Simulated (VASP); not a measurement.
Wanted: the native input for a VASP 6.6.1 run.

```
Task                   : band structure
Functional             : RPBE
Potentials or basis    : VASP PAW PBE potentials, release 64 (Hg, S)
Cutoff                 : 520 eV
k mesh                 : 8 × 8 × 8
Occupations            : fermi-dirac, width 0.05 eV
Spin                   : no spin polarisation
Further INCAR settings : ALGO = Normal; EDIFF = 1e-07; NBANDS = 16
```

The system is HgS.

```xyz
2
Lattice="3.8424 0.0000 0.0000 -1.9212 3.3276 0.0000 0.0000 0.0000 3.4918" Properties=species:S:1:pos:R:3 pbc="T T T"
Hg    0.0000    0.0000    0.0000
S     0.0000    2.2184    1.7459
```

The cell was built by a generator and needn't be a form met in nature.

The input as run:

POSCAR

```
HgS
1.0
    3.8423700000      0.0000000000      0.0000000000
   -1.9211800000      3.3275900000      0.0000000000
    0.0000000000      0.0000000000      3.4917800000
Hg S
1 1
Direct
    0.0000000000      0.0000000000      0.0000000000
    0.3333300000      0.6666700000      0.5000000000
```

INCAR.step1

```
SYSTEM = HgS
ALGO = Normal
EDIFF = 1E-7
ENCUT = 520
GGA = RP
ISIF = 2
ISMEAR = -1
LASPH = .TRUE.
LCHARG = .TRUE.
LREAL = .FALSE.
LWAVE = .FALSE.
NBANDS = 16
NELM = 80
PREC = Accurate
SIGMA = 0.05
```

KPOINTS.step1

```
k-points
0
G
  8 8 8
  0 0 0
```

INCAR.step2

```
SYSTEM = HgS
ALGO = Normal
EDIFF = 1E-7
ENCUT = 520
GGA = RP
ICHARG = 11
ISIF = 2
ISMEAR = 0
LASPH = .TRUE.
LCHARG = .FALSE.
LREAL = .FALSE.
LWAVE = .FALSE.
NBANDS = 16
NELM = 80
PREC = Accurate
SIGMA = 0.05
```

KPOINTS.step2

```
path GMKGALHA,LM,KH
20
line-mode
reciprocal
 0.0000000000  0.0000000000  0.0000000000  G
 0.5000000000  0.0000000000  0.0000000000  M

 0.5000000000  0.0000000000  0.0000000000  M
 0.3333333333  0.3333333333  0.0000000000  K

 0.3333333333  0.3333333333  0.0000000000  K
 0.0000000000  0.0000000000  0.0000000000  G

 0.0000000000  0.0000000000  0.0000000000  G
 0.0000000000  0.0000000000  0.5000000000  A

 0.0000000000  0.0000000000  0.5000000000  A
 0.5000000000  0.0000000000  0.5000000000  L

 0.5000000000  0.0000000000  0.5000000000  L
 0.3333333333  0.3333333333  0.5000000000  H

 0.3333333333  0.3333333333  0.5000000000  H
 0.0000000000  0.0000000000  0.5000000000  A

 0.5000000000  0.0000000000  0.5000000000  L
 0.5000000000  0.0000000000  0.0000000000  M

 0.3333333333  0.3333333333  0.0000000000  K
 0.3333333333  0.3333333333  0.5000000000  H
```

Potentials or basis: VASP PAW PBE potentials, release 64 (Hg, S).

Launch:

```sh
$ cat potpaw_PBE.64/Hg/POTCAR potpaw_PBE.64/S/POTCAR > POTCAR
$ cp INCAR.step1 INCAR
$ cp KPOINTS.step1 KPOINTS
$ mpirun -np 1 vasp_std > vasp.out
$ cp INCAR.step2 INCAR
$ cp KPOINTS.step2 KPOINTS
$ mpirun -np 1 vasp_std > vasp.out
```

Results of the run:

```
Band gap along the path : none (metal or under the smearing width)
```

Caveat: the log is that of the step along the path at fixed density, whose energy, stress, charges and moments have no meaning; spin-orbit coupling is left out, which moves the levels of the heavy elements.

Run time: 2 min on 1 thread of Intel(R) Xeon(R) Platinum 8488C (Sapphire Rapids), with other jobs on the host, peak memory 0.25 GiB.
